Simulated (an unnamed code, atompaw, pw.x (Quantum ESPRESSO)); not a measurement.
## From atom to crystal: PAW (atompaw) potential for germanium (Ge)

atompaw 4.2.0.5 input, output lines left out:

```
Ge 32
GGA-PBESOL scalarrelativistic loggrid 1500 logderivrange -3 5 201
4 4 3 0 0 0
4 1 2
0 0 0
c
c
c
v
c
c
v
c
1
2.20 1.80 1.70 2.10
y
0.25
n
y
1
n
custom rrkj vanderbiltortho sinc
bessel
2.20
2.20
2.20
2.20
```

Crystal test: fcc Ge in pw.x 7.5, no spin, 13³ k-points, Fermi–Dirac smearing 0.01 Ry, cutoffs 40/400 Ry. The reference is all-electron LAPW (unnamed code) with the same functional, mesh and smearing; V0 and B0 come from Birch–Murnaghan fits to the pressures at five volumes. Errors are pseudo minus all-electron; Δ is the rms difference of the E(V) curves that follow from these fits, minima aligned, over ±6 % about the mean V0. Mesh and smearing are coarse, so the numbers serve the comparison and aren't converged zero-temperature values; the lattice is a test structure that the element need not adopt.

```json
{"V (Å³/atom)": "17.709", "P all-electron (GPa)": "3.63", "P pseudo (GPa)": "-10.05"}
{"V (Å³/atom)": "18.175", "P all-electron (GPa)": "1.49", "P pseudo (GPa)": "-10.98"}
{"V (Å³/atom)": "18.641", "P all-electron (GPa)": "-0.38", "P pseudo (GPa)": "-11.76"}
{"V (Å³/atom)": "19.107", "P all-electron (GPa)": "-2.00", "P pseudo (GPa)": "-12.39"}
{"V (Å³/atom)": "19.573", "P all-electron (GPa)": "-3.41", "P pseudo (GPa)": "-12.92"}
```

All-electron: a0 = 4.201 Å (V0 = 18.54 Å³/atom), B0 = 71.2 GPa.

Pseudopotential: mean pressure error (GPa): -11.49. The pressure does not cross zero within the volumes sampled, so no fit is given. This is a poor potential for the solid.

**Question.** At the middle volume, how do free energy and pressure move when the wave cutoff is lowered (ecutrho held at 400 Ry)?

**Answer.**

| cutoff (Ry) | shift of F (meV/atom) | shift of P (GPa) |
| --- | --- | --- |
| 18 | +1.3 | -0.01 |
| 24 | +0.8 | -0.00 |
| 32 | +0.1 | -0.00 |

The run at the middle volume (84 k-points, 6 iterations) took about 5.2 s on one core of a shared host (AMD EPYC 7R13 Processor, 48 threads, 185 GiB, load 31).
